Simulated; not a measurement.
## HfAl3 single point

Input file of the program:

```yaml
crystal:
  lattice:
    - [0.0, 4.078825, 0.0]
    - [4.078825, 0.0, 0.0]
    - [2.039413, 2.039413, -8.798006]
  atoms:
    - { symbol: Al, position: [0.5, 0.0, 0.0] }
    - { symbol: Al, position: [0.0, 0.5, 0.0] }
    - { symbol: Al, position: [0.75, 0.25, 0.5] }
    - { symbol: Al, position: [0.25, 0.75, 0.5] }
    - { symbol: Al, position: [0.3751, 0.3751, 0.2498] }
    - { symbol: Al, position: [0.6249, 0.6249, 0.7502] }
    - { symbol: Hf, position: [0.1191, 0.1191, 0.7618] }
    - { symbol: Hf, position: [0.8809, 0.8809, 0.2382] }
  symmetry: { tolerance: 0.0003 }
kpoints:
  mp_grid: { grid: [9, 9, 9], shift: [0, 0, 0] }
  band_path:
    path:
      - [0.0, 0.0, 0.0]
      - [0.5, 0.5, 0.5]
      - [0.5, 0.5, 0.25]
      - [0.0, 0.5, 0.0]
      - [0.0, 0.0, 0.0]
      - [0.0, 0.0, -0.5]
      - [0.0, 0.47313347, -0.26343327]
      - [0.0, 0.52686653, 0.26343327]
      - [0.0, 0.0, 0.0]
      - [0.5, 0.5, 0.5]
      - [0.47313347, 0.52686653, 0.5]
    npoints: 6
magnetization:
  spin_polarized: false
scf:
  occupations: { method: fermi_dirac }
  lower_state_search: "off"
  max_iter: 200
hamiltonian:
  pseudopotentials: { kind: paw }
  xc: r2scan
basis:
  ecutwfc: 500
  fft_grid_basis: typed
output:
  forces: true
  stress: true
  eigenvalues: true
  bader: true
  populations: true
  elf: true
  write_potential: true
  volumetric_format: npy
  dos:
    e_range: [-12, 8]
    de: 0.05
    projected: { site_lists: { Al: [Al], Hf: [Hf] } }
checkpoint:
  read: saved_state
```

The run starts from an earlier solution of this cell. 

Excerpt of what it printed:

```
SCF iter   1: F=-34711.8289 eV  Δρ=7.37e-4  dr2=2.39e-3  dr2_τ=9.49e-4
SCF iter   2: F=-34711.8298 eV  Δρ=4.15e-4  dr2=9.14e-4  dr2_τ=2.74e-5
SCF iter   3: F=-34711.8303 eV  Δρ=1.49e-4  dr2=8.41e-5  dr2_τ=5.23e-6
SCF iter   4: F=-34711.8304 eV  Δρ=7.51e-5  dr2=2.24e-5  dr2_τ=6.76e-7
SCF iter   5: F=-34711.8305 eV  Δρ=2.08e-5  dr2=1.06e-6  dr2_τ=2.17e-7
SCF iter   6: F=-34711.8305 eV  Δρ=9.12e-6  dr2=1.58e-7  dr2_τ=4.49e-9
SCF iter   7: F=-34711.8305 eV  Δρ=3.27e-6  dr2=2.70e-8  dr2_τ=1.37e-9
Free energy (F): -34711.8305 eV
Harris-Foulkes:  -34711.8305 eV  (|F-HF|=3.03e-8)
Internal energy: -34711.7594 eV  (E = F + TS)
E sigma→0 (E₀):  -34711.7949 eV
Entropy (-TS):   -0.0711 eV (-8.882 meV/atom)
Fermi energy:    11.3686 eV
--- Per-component energies (eV) ---
  E_band       = -292.1210
  E_kinetic    = 980.0924
  E_local      = -14740.6373  (includes V_loc(G=0)·N_el)
  E_nonlocal   = -2441.8561
  E_hartree    = 6907.5120
  E_xc         = -783.8460
  E_vxc        = -769.0496  (∫ρ·V_xc dr)
  E_paw        = -16740.0434  (= ΣΔE_a)
  E_vpaw       = 2828.3755  (= ΣTr[D̂ρ^β])
  E_aug_tail   =  0.0000  (compensation charges beyond the density's cutoff)
  E_vtau       = 35.9294  (kinetic-family band-sum trace: ∫τ·v_τ [+ j·A + Jᵃ·Aᵃ] dr)
  E_ewald      = -7893.2633
  E_core_change = 0.2824  (= ΣΔE_core)
  E_smearing   = -0.0711  (= −TS)
--- Stress (GPa, compression-positive) ---
       -7.7389       0.0000       0.0000
        0.0000      -7.7389       0.0000
        0.0000       0.0000      -8.2660
  P = ⅓ Tr σ = -7.9146 GPa (-79.146 kbar)
--- Löwdin populations: 8 sites ---
  site symbol       q [e]
     0     Al      3.0121
     1     Al      3.0121
     2     Al      3.0182
     3     Al      3.0182
     4     Al      2.9840
     5     Al      2.9840
     6     Hf     25.8484
     7     Hf     25.8484
  spilling = 0.0039 (of n_electrons = 70.0000)
```

Origin: a known structure type with other elements, at an estimated volume, so it need not be a known compound.

The run behind this (8 atoms in its input) took 2.4 min on one thread (processor not recorded). The program was a development build.
